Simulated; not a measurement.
antiNiAs-structured PbSe

Level of theory: DFT, PBE, scalar-relativistic, no spin polarisation; plane waves to 420 eV with PAW datasets, Γ-centred 8×8×6 mesh, 0.05 eV Gaussian smearing; PAW files: the program's generated set soft_2.

```yaml
crystal:
  lattice:
    - [4.27099, 0.00000, 0.00000]
    - [-2.13550, 3.69879, 0.00000]
    - [0.00000, 0.00000, 7.64401]
  atoms:
    - { symbol: Pb, position: [0.33333, 0.66667, 0.25000] }
    - { symbol: Pb, position: [0.66667, 0.33333, 0.75000] }
    - { symbol: Se, position: [0.00000, 0.00000, 0.00000] }
    - { symbol: Se, position: [0.00000, 0.00000, 0.50000] }
```

The start was a prototype's sites filled with these elements. The Crystallography Open Database lists the compound in space group Fm-3m (rock salt), so this is a trial structure.

The geometry was relaxed with PBE and stays fixed; the gap of the first row includes a band path, the others are on their meshes. A negative pressure means that the level wants a smaller cell.

```csv
level,k-mesh,gap (eV),P (GPa),rough cost (core-min)
PBE,8×8×6,0.21,0.0,–
```

Task: One more run on this cell gave a gap of 0.43 eV, a pressure of -0.9 GPa. Which level was it?
A. PBEsol (8×8×6)
B. r²SCAN (8×8×6, 500 eV)
C. LDA (8×8×6)
D. PBE with spin–orbit coupling (8×8×6)

Result: B.

Task: One more run on this cell gave a gap of 0.13 eV (close to the smearing width), a pressure of -2.6 GPa. Which level was it?
A. LDA (8×8×6)
B. r²SCAN (8×8×6, 500 eV)
C. PBEsol (8×8×6)
D. PBE with spin–orbit coupling (8×8×6)

Result: C.

The levels offered and not asked for:
| level | k-mesh | gap (eV) | P (GPa) | rough cost (core-min) |
| --- | --- | --- | --- | --- |
| PBE with spin–orbit coupling | 8×8×6 | metal | -0.2 | 1.4 |
| LDA | 8×8×6 | 0.11 | -4.1 | 0.17 |

**Why the levels differ.**

To first order a pressure P at this geometry moves the equilibrium volume by ΔV/V ≈ P/B0, with B0 = 44 GPa from PBE's equation of state: PBE with spin–orbit coupling −0.21/43.8 = −0.5 %, about 30.0 Å³/atom; r²SCAN −0.94/43.8 = −2.2 %, about 29.5 Å³/atom; PBEsol −2.61/43.8 = −6.0 %, about 28.4 Å³/atom; LDA −4.08/43.8 = −9.3 %, about 27.4 Å³/atom (from 30.19). These are estimates, not relaxations, and those over 6 % overshoot where the cell shrinks, since it stiffens.

The pressures rise from LDA over PBEsol to PBE. The gradient terms favour an uneven density and so weaken the binding; PBEsol's are smaller than PBE's, and LDA has none.

Gaps under 0.15 eV aren't resolved from a metal at this smearing.

Pressures are a third of the stress tensor's trace; costs are rough, on shared cores (Intel(R) Xeon(R) Platinum 8259CL CPU @ 2.50GHz (Skylake/Cascade Lake)).
